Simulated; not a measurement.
**Se started on a N site next to H started in the widest void in β-Si3N4, 43 atoms, charge +1 (first site at 0.700, 0.670, 0.417 in fractions of the cell)**

All numbers come from an electronic-structure code (PAW, plane waves, no spin–orbit coupling) at the single k point (¼, ¼, ¼) without its symmetry partners. The atoms were relaxed with PBEsol in a fixed cell; other functionals are single points on those atoms unless said otherwise. The valence top and gap of the host come from its small cell on a dense mesh, with the band extrema sought between the mesh points, lined up by the mean potential, PBEsol gap 4.19 eV, HSE06 gap 5.76 eV. The charge correction uses an assumed dielectric constant of 8.

Relaxed structure:

```
Si N Se H
1.0
     7.62472    0.00000    0.00000
    -3.81236    6.60320    0.00000
     0.00000    0.00000    8.73130
Si N Se H
18 23 1 1
Direct
  0.17988 0.76188 0.08133
  0.15241 0.74396 0.41818
  0.17959 0.76161 0.75481
  0.23708 0.40319 0.08436
  0.23197 0.39966 0.41829
  0.23635 0.40228 0.75157
  0.59461 0.82971 0.08340
  0.53666 0.88131 0.41833
  0.59430 0.82968 0.75307
  0.83220 0.24119 0.24828
  0.83185 0.24165 0.58747
  0.83034 0.23409 0.91774
  0.77457 0.58981 0.23277
  0.77374 0.58996 0.60281
  0.77173 0.59513 0.91772
  0.40920 0.16807 0.24852
  0.40862 0.16791 0.58741
  0.40871 0.17096 0.91777
  0.33836 0.66253 0.08415
  0.31974 0.65641 0.41861
  0.33809 0.66205 0.75175
  0.66696 0.33602 0.25314
  0.66638 0.33599 0.58292
  0.66999 0.33461 0.91746
  0.32954 0.02533 0.08325
  0.34974 0.01259 0.41805
  0.32843 0.02490 0.75247
  0.97601 0.30172 0.08379
  0.96992 0.29635 0.41795
  0.97542 0.29929 0.75171
  0.70188 0.67408 0.07869
  0.70477 0.67736 0.75696
  0.64723 0.98610 0.24199
  0.64958 0.98598 0.59423
  0.67010 0.97311 0.91837
  0.03168 0.68095 0.24369
  0.03111 0.68227 0.59244
  0.03191 0.69342 0.91812
  0.30585 0.32691 0.25373
  0.30188 0.32296 0.58257
  0.30376 0.32669 0.91797
  0.78398 0.79053 0.41774
  0.99276 0.00227 0.20489
```

Chemical potentials μ are those of reference phases of the elements at zero temperature by the same functional (the usual solids, diamond for C, grey Sn, and the molecules H2, N2, O2, F2, Cl2, Br2 and S8).

```csv
functional,E(defect) − E(host) − Σ nμ + q·E_VBM (eV),monopole (eV),alignment (eV),formation energy at E_F = VBM (eV),moment (μB),"wall time, shared host"
PBEsol,5.15,0.33,0.41,5.89,1.0,36 s on NVIDIA H100 (relaxation)
```

Task: Estimate the formation energy and moment that HSE06 gives on these atoms.

Result: 5.37 eV at E_F = VBM (4.61 eV before the monopole term 0.33 eV and the alignment 0.43 eV), moment 1.0 μB.

HSE06 one-electron levels near the gap (the ten most localised at most), from the host's valence top, not corrected for the charge's images:

```csv
level (eV),spin,filling,atoms sharing it,element of the atom with most weight
-0.20,up,1.00,13.6,spread
-0.14,down,1.00,10.1,N
0.17,up,1.00,5.9,H
4.14,down,0.00,2.9,H
5.86,up,0.00,20.6,spread
5.89,down,0.00,21.2,spread
```

All elements are taken at their own reference at once; growth conditions shift these energies, within the limits that competing phases set.

One k point and a cell of this size can leave errors of several tenths of an eV in such numbers.
